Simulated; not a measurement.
The calculation used DFT PBE, scalar-relativistic, plane waves, PAW. Settings: cutoff 420 eV, Γ-centred meshes spaced at most about 0.3 Å⁻¹, and about 0.25 Å⁻¹ or finer for metals (2π included), Gaussian smearing. No spin polarisation.

All energies are static (0 K, no zero-point motion).

Two forms of Zr3AlN3 were relaxed alike.

A.

```yaml
crystal:
  lattice:
    - [3.17455, 0.00000, 0.00000]
    - [-1.58727, 2.74924, 0.00000]
    - [0.00000, 0.00000, 10.46616]
  atoms:
    - { symbol: Zr, position: [0.33333, 0.66667, 0.75477] }
    - { symbol: Zr, position: [0.66667, 0.33333, 0.49674] }
    - { symbol: Zr, position: [0.33333, 0.66667, 0.23958] }
    - { symbol: Al, position: [0.00000, 0.00000, 0.99927] }
    - { symbol: N, position: [0.66667, 0.33333, 0.89380] }
    - { symbol: N, position: [0.00000, 0.00000, 0.63204] }
    - { symbol: N, position: [0.00000, 0.00000, 0.36380] }
```

B.

```yaml
crystal:
  lattice:
    - [3.26537, 0.00000, 0.00000]
    - [-1.63269, 2.82789, 0.00000]
    - [0.00000, 0.00000, 9.96402]
  atoms:
    - { symbol: Zr, position: [0.33333, 0.66667, 0.77113] }
    - { symbol: Zr, position: [0.33333, 0.66667, 0.22887] }
    - { symbol: Zr, position: [0.00000, 0.00000, 0.50000] }
    - { symbol: Al, position: [0.00000, 0.00000, 0.00000] }
    - { symbol: N, position: [0.33333, 0.66667, 0.00000] }
    - { symbol: N, position: [0.66667, 0.33333, 0.63831] }
    - { symbol: N, position: [0.66667, 0.33333, 0.36169] }
```

Question: Which is lower in energy, and by how much?

Answer: B is lower, by 26 meV/atom. A has space group P3m1 (No. 156), 13.0 Å³/atom and no gap on its mesh; B has space group P-6m2 (No. 187), 13.1 Å³/atom and no gap. Counting N atoms around Al and Zr (those within 1.25 times the shortest such distance or 1.15 times the sum of covalent radii; a slash parts the counts of unlike sites), A has Zr 3/6, Al 3 and B has Zr 4/6, Al 3. Both come from invented guesses. The lowest form computed isn't among them: it has space group P4/mmm (No. 123), 12.8 Å³/atom and lies 70 meV/atom below the best shown.

The k mesh leaves some 4 meV/atom of noise in the energy of each metallic cell. Cells relaxed within their symmetry can be saddle points. Some types were kept out of the candidates beforehand, so the set may lack a known form.
